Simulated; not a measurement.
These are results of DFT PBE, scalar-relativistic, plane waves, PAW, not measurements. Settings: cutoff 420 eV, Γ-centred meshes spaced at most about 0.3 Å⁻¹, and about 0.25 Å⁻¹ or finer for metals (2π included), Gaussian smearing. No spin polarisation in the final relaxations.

Temperature and zero-point effects are left out.

Two forms of NbMo2S6 were relaxed alike.

A.

```xyz
9
Lattice="3.2396 0.0000 0.0000 -1.6198 2.8056 0.0000 0.0000 0.0000 27.9197" Properties=species:S:1:pos:R:3 pbc="T T T"
Nb    1.6198    0.9352    0.0000
Mo    0.0000    1.8704   21.0295
Mo    0.0000    1.8704    6.8901
S     0.0000    1.8704    1.5987
S     1.6198    0.9352   22.5737
S     1.6198    0.9352    8.4349
S     0.0000    1.8704   26.3209
S     1.6198    0.9352   19.4847
S     1.6198    0.9352    5.3460
```

B.

```xyz
9
Lattice="5.6257 0.0000 0.0000 -2.8128 4.8720 0.0000 0.0000 0.0000 6.9561" Properties=species:S:1:pos:R:3 pbc="T T T"
Nb    0.0000    0.0000    0.0000
Mo    2.8128    1.6240    0.0000
Mo    0.0000    3.2480    0.0000
S     1.8669    3.2335    1.5736
S     1.8919    0.0000    1.5736
S    -0.9460    1.6384    1.5736
S    -1.8669    3.2335    5.3826
S     3.7337    0.0000    5.3826
S     0.9460    1.6384    5.3826
```

**Question.** Which form is favoured at zero pressure, and by what margin per atom?

**Answer.** A is lower, by 176 meV/atom. A has space group P-6m2 (No. 187), 28.2 Å³/atom and no gap on its mesh; B has space group P-31m (No. 162), 21.2 Å³/atom and no gap. Counting S atoms around Mo and Nb (those within 1.25 times the shortest such distance or 1.15 times the sum of covalent radii), A and B both have Nb 6, Mo 6. Both come from invented guesses.

No dispersion correction is applied, so the spacing and binding between layers, chains or molecules are poorly described (P-6m2, P-31m), and this can change margins and order among such cells. In P-6m2, P-31m an odd number of electrons in the primitive cell allows no gap without spin; a larger cell or a magnetic state could open one. Cells relaxed within their symmetry can be saddle points.

The 176 meV/atom preference for A probably reflects metal coordination more than the way Nb and Mo are distributed. Both forms have six sulfur neighbours per metal, but the coordinates give trigonal prisms in A and octahedra, slightly distorted, in B. In a prismatic field, a mainly dz² band lies lowest and can be filled by the two d electrons of Mo(IV), whereas the octahedral t2g set stays partly filled. This agrees with the known preference of MoS2 for prismatic layers. Nb(IV) has one d electron fewer, which leaves holes in the corresponding band and fits the metallic character of A.

The larger volume of A is not a sign of looser bonding. Its cell holds one NbS2 layer between two MoS2 layers, with a wide empty region separating each trilayer from the next, so the volumes do not compare two compact crystals. Because coordination and metal ordering change together, the margin does not show that Nb and Mo prefer separate layers; that would need a mixed-metal prismatic layer for comparison.

Cost: of two of the runs behind this (PBE cell relaxation; inputs of 9 atoms), the shorter took 4 min of wall time and the longer 7 min, on one thread of Arm Neoverse V1. Launch command: `dft run input.yaml --threads 1 --pin off --max-ram 2560MiB --backend cpu --events-out ev --progress --plain --runs-dir out`. The hosts were shared, so the times are rough. The program was a development build.
